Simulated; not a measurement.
Relaxed sheet of AlCl₃ (a trial structure of the MX3 type), cell area A = 30.658 Å²:

```
CELL_PARAMETERS angstrom
5.94990 0.00000 0.00000
-2.97495 5.15277 0.00000
0.00000 0.00000 32.00000
ATOMIC_POSITIONS crystal
Al 0.33333 0.66667 0.50000
Al 0.66667 0.33333 0.50000
Cl 0.35813 0.00000 0.54173
Cl 0.00000 0.35813 0.54173
Cl 0.64187 0.64187 0.54173
Cl 0.64187 0.00000 0.45827
Cl 0.00000 0.64187 0.45827
Cl 0.35813 0.35813 0.45827
```

Level of theory: DFT PBE+D3(BJ), scalar-relativistic, plane waves, PAW. Cutoff 420 eV; k points 6×6×1 on the computed 8-atom cell (Γ-centred); Gaussian smearing, width 0.02 eV; no spin polarisation. No periodic images along c.

Under biaxial strain, atoms relaxed, stress positive in compression; ΔE is the free energy at this smearing, of which the stress is the derivative:

| strain (%) | σxx (N/m) | σyy (N/m) | ΔE (meV/cell) | thickness (Å) |
| --- | --- | --- | --- | --- |
| -2 | 1.216 | 1.216 | 44.70 | 2.690 |
| +2 | -1.022 | -1.022 | 40.74 | 2.652 |

Q: Which in-plane elastic constants follow from the stresses?

A: With εxx = εyy = ε the tension along x is (C11 + C12)ε. The central difference gives C11 + C12 = (1.216 − (-1.022))/0.04 = 55.9 N/m and C22 + C12 = 55.9 N/m. The layer modulus for a change of area, (C11 + C22 + 2C12)/4, is 28.0 N/m.

Q: Do the energies agree?

A: The second difference [ΔE(−ε) + ΔE(+ε)]/(A·ε²) = (44.70 + 40.74) meV/(30.658 Å² × 0.0004) × 16.02 N/m per eV/Å² = 111.6 N/m should equal C11 + C22 + 2C12 = 111.9 N/m; they differ by 0.3 %, so the two routes agree. The stress in compression and in tension differ in size because of the third-order constants.

Q: The unstrained thickness between the outer atoms is 2.671 Å. How does it respond?

A: d ln t/dε = (2.652 − 2.690)/(2.671 × 0.04) = -0.36: the sheet thins as it is stretched, as its bonds turn towards the plane.

Q: The gap on the k mesh is 5.503 eV at −2 %, 5.528 eV unstrained and 5.484 eV at +2 %. What is its slope?

A: On the stretched side -22 meV a percent, on the compressed side 12 meV a percent. The slopes differ in sign or size, which suggests that different band extrema set the gap on the two sides.

The sheet is soft in its plane, with a layer modulus of 28.0 N/m, and resists compression more than stretching. This is the usual anharmonicity of a polar bonded network: short-range repulsion between the ions steepens as they approach, while the attraction weakens as they separate. The softness probably reflects the open honeycomb of edge-sharing octahedra, whose Al–Cl–Al bridges can open and close at less cost than stretching the bonds alone. The modest thinning doesn't show how the strain is divided between bond lengths and bridge angles, because the chlorines can also shift within the plane.

The wide gap fits filled Cl 3p states below empty states of Al–Cl antibonding character, and it barely responds to strain. Stretching probably lowers the antibonding conduction edge, while compression may broaden the Cl 3p band through closer Cl–Cl contact. Equal biaxial strain leaves C11 − C12 undetermined, so neither the in-plane Poisson ratio nor stability against shear follows.

Wall times with 8 atoms in the input, where recorded: PBE+D3(BJ) cell relaxation, 22 s; PBE+D3(BJ) relaxation (5 runs), 44 to 52 s each. They ran on 2 threads of Intel Xeon Platinum 8488C (Sapphire Rapids). Launch command: `dft run input.yaml --threads 2 --pin off --max-ram 5120MiB --backend cpu --events-out ev --progress --plain --runs-dir out`. This isn't a like-for-like benchmark. The hosts were shared, and the program was a development build.
